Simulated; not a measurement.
## Structure relaxation of ZnBi3

Theory: DFT PBE, scalar-relativistic, plane waves, PAW.

ZnBi3 was placed on the A15 structure type (Pm-3n, No. 223), with Zn in place of Si, Bi in place of Cr, at a guessed volume.

The final relaxation ran on this input, with the default PAW datasets:

```yaml
crystal:
  lattice:
    - [6.1860930273, 0.0, 0.0]
    - [0.0, 6.1860930273, 0.0]
    - [0.0, 0.0, 6.1860930273]
  atoms:
    - { symbol: Zn, position: [0.0, 0.0, 0.0] }
    - { symbol: Zn, position: [0.5, 0.5, 0.5] }
    - { symbol: Bi, position: [0.0, 0.5, 0.25] }
    - { symbol: Bi, position: [0.0, 0.5, 0.75] }
    - { symbol: Bi, position: [0.25, 0.0, 0.5] }
    - { symbol: Bi, position: [0.75, 0.0, 0.5] }
    - { symbol: Bi, position: [0.5, 0.75, 0.0] }
    - { symbol: Bi, position: [0.5, 0.25, 0.0] }
basis:
  ecutwfc: 420
kpoints:
  mp_grid: { grid: [6, 6, 6] }
hamiltonian:
  xc: pbe
scf:
  occupations: { method: gaussian, width: 0.1 }
output:
  forces: true
  stress: true
  eigenvalues: true
relax:
  adjacent_minimum: "off"
  f_tol: 0.01
  max_steps: 80
  cell: { stress_tol: 0.05 }
```

Launched as:

```bash
dft run input.yaml --threads 1 --pin off --max-ram 2560MiB --backend cpu --events-out ev --progress --plain --runs-dir out
```

Time: 98 s on 1 thread of Arm Neoverse V1, on a shared host, peak memory 0.6 GiB.

The program printed at the end:

```
SCF converged after 5 iterations
Free energy (F): -81014.718855 eV
Harris-Foulkes:  -81014.718855 eV  (|F-HF|=4.37e-11)
Internal energy: -81014.689561 eV  (E = F + TS)
E sigma→0 (E₀):  -81014.704208 eV
Entropy (-TS):   -0.029295 eV (-3.662 meV/atom)
Fermi energy:    10.461330 eV
--- Per-component energies (eV) ---
  E_band       = -511.938865
  E_kinetic    = 2069.266028
  E_local      = -12103.054561  (includes V_loc(G=0)·N_el)
  E_nonlocal   = 4586.671271
  E_hartree    = 4204.013793
  E_xc         = -1179.665872
  E_vxc        = -965.541012  (∫ρ·V_xc dr)
  E_paw        = -67632.228149  (= ΣΔE_a)
  E_vpaw       = -2507.304935  (= ΣTr[D̂ρ^β])
  E_aug_tail   = -0.003326  (compensation charges beyond the density's cutoff)
  E_ewald      = -10959.688745
  E_smearing   = -0.029295  (= −TS)
  E_closure    = 0.000000  (closes the sum)
  Σ components = -81014.718855   (vs F -81014.718855, Δ=0.00e0)
--- Forces (eV/Å), atoms counted from 1 ---
  atom   1  Zn     0.00000000     0.00000000     0.00000000
  atom   2  Zn     0.00000000     0.00000000     0.00000000
  atom   3  Bi     0.00000000     0.00000000     0.00000000
  atom   4  Bi     0.00000000     0.00000000     0.00000000
  atom   5  Bi     0.00000000     0.00000000     0.00000000
  atom   6  Bi     0.00000000     0.00000000     0.00000000
  atom   7  Bi     0.00000000     0.00000000     0.00000000
  atom   8  Bi     0.00000000     0.00000000     0.00000000
  max |Σ_I F_I| component: 2.78e-17 eV/Å
--- Stress (GPa, compression-positive) ---
       -0.000557       0.000000       0.000000
        0.000000      -0.000557       0.000000
        0.000000       0.000000      -0.000557
  P = ⅓ Tr σ = -0.0006 GPa (-0.006 kbar)
--- Relaxed structure (3 steps of the walk, 3 accepted, 1 SCFs on fresh bases) ---
  F+E_penalty+E_count = -81014.71885544 eV   max|allowed force component| = 6.523e-17 eV/Å   (the final SCF, on the basis selected at the relaxed cell)
  cell:  # Å, volume = 235.6640 Å³
    - [6.176812, 0.000000, 0.000000]
    - [0.000000, 6.176812, 0.0]
    - [0.000000, 0.0, 6.176812]
  atoms:
    - { symbol: Zn, position: [0.000000, 0.000000, 0.000000] }
    - { symbol: Zn, position: [0.500000, 0.500000, 0.500000] }
    - { symbol: Bi, position: [0.000000, 0.500000, 0.250000] }
    - { symbol: Bi, position: [0.000000, 0.500000, 0.75] }
    - { symbol: Bi, position: [0.250000, 0.000000, 0.500000] }
    - { symbol: Bi, position: [0.75, 0.000000, 0.500000] }
    - { symbol: Bi, position: [0.500000, 0.75, 0.000000] }
    - { symbol: Bi, position: [0.500000, 0.250000, 0.000000] }
```

Total energies depend on the potentials used, so only differences within one code and one set of settings carry meaning.

The result has space group Pm-3n (No. 223). Zn has 12 Bi at 3.45 Å; around Bi lie 2 Bi at 3.09 Å, 4 Zn at 3.45 Å and 8 Bi at 3.78 Å.

Against the elements it lies at 0.33 eV/atom. Formation energies are uncorrected and refer to the elements' standard structures at the same level.

The k mesh leaves about 4 meV/atom of noise in metals. Spin–orbit coupling is left out.

A structure relaxed within its symmetry needn't be a true minimum.